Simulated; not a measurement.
InGa3O3 under compression: one row to predict

The structure comes from a proposed guess, relaxed at this level; another structure or a mixture of phases may lie lower.

Level of theory: DFT PBE, scalar-relativistic, plane waves, PAW. Cutoff 420 eV, Γ-centred 12×12×4 mesh (7-atom cell), Gaussian smearing of 0.10 eV, no spin polarisation.

```
In Ga O
1.0
     3.08128    0.00000    0.00000
    -1.54064    2.66846    0.00000
     0.00000    0.00000   14.33930
In Ga O
1 3 3
Direct
  0.33333 0.66667 0.79651
  0.33333 0.66667 0.28744
  0.00000 0.00000 0.60226
  0.66667 0.33333 0.07322
  0.00000 0.00000 0.33344
  0.33333 0.66667 0.15953
  0.00000 0.00000 0.01760
```

The cell was set to several volumes, with shape and atoms relaxed at each where symmetry leaves them free. Pressure is positive in compression, and energies count from the lowest row. No row has a gap on its mesh.

| row | V (Å³/atom) | P (GPa) | ΔE (meV/atom) |
| --- | --- | --- | --- |
| 1 | 14.822 | 4.22 | 18.8 |
| 2 | 15.327 | ? | ? |
| 3 | 15.832 | 1.26 | 3.4 |
| 4 | 16.338 | 0.51 | 0.8 |
| 5 | 16.843 | 0.03 | 0.0 |
| 6 | 17.348 | -0.18 | 0.1 |
| 7 | 17.854 | -0.21 | 0.5 |

Question: Find B = −V·ΔP/ΔV from rows 4 and 6 and from rows 1 and 3, and from the two its slope B′ and its value B0 at zero pressure.

Answer: Rows 4 and 6 give −(16.338 + 17.348)/2 × (-0.18 − (0.51))/(17.348 − 16.338) = 11.5 GPa at a mean pressure of 0.17 GPa. Rows 1 and 3 give −(14.822 + 15.832)/2 × (1.26 − (4.22))/(15.832 − 14.822) = 44.9 GPa at a mean pressure of 2.74 GPa. So B′ = (44.9 − 11.5)/(2.74 − (0.17)) = 13.00 and B0 = 11.5 − 13.00 × (0.17) = 9.3 GPa. A third-order Birch–Murnaghan fit to all the energies gives B0 = 7.5 GPa and B′ = 33.0.

Question: Estimate the pressure and energy of row 2.

Answer: From row 5, V0 = 16.843 × (1 + (0.03)/9.3) = 16.897 Å³/atom. Murnaghan's form P = (B0/B′)·[(V0/V)^B′ − 1] gives (9.3/13.00) × [(16.897/15.327)^13.00 − 1] = 1.83 GPa; the computed pressure is 2.44 GPa, so the estimate is off by -0.61 GPa. The work of compression from row 3, with the mean of the two pressures, gives ΔE = 3.4 + (1.83 + 1.26)/2 × (15.832 − 15.327)/160.2 × 1000 = 8.3 meV/atom (1 eV/Å³ = 160.2 GPa); the computed value is 8.8 meV/atom.

Weakly bound directions are ill-defined at this level, which has no dispersion term. All volumes keep the k mesh of the relaxed cell. Symmetry constrained the relaxation, so the result can be a saddle point.

Wall times with 7 atoms in the input, where recorded: PBE cell relaxation (2 runs), 2.2 to 7.7 min each; PBE fixed-volume relaxation (6 runs), 5.9 to 9.4 min each. They ran on one thread of Intel Xeon at 2.5 GHz (Skylake/Cascade Lake). Launch command: `dft run input.yaml --threads 1 --pin off --max-ram 2560MiB --backend cpu --events-out ev --progress --plain --runs-dir out`. This isn't a like-for-like benchmark. The hosts were shared with other jobs. The program was a development build.
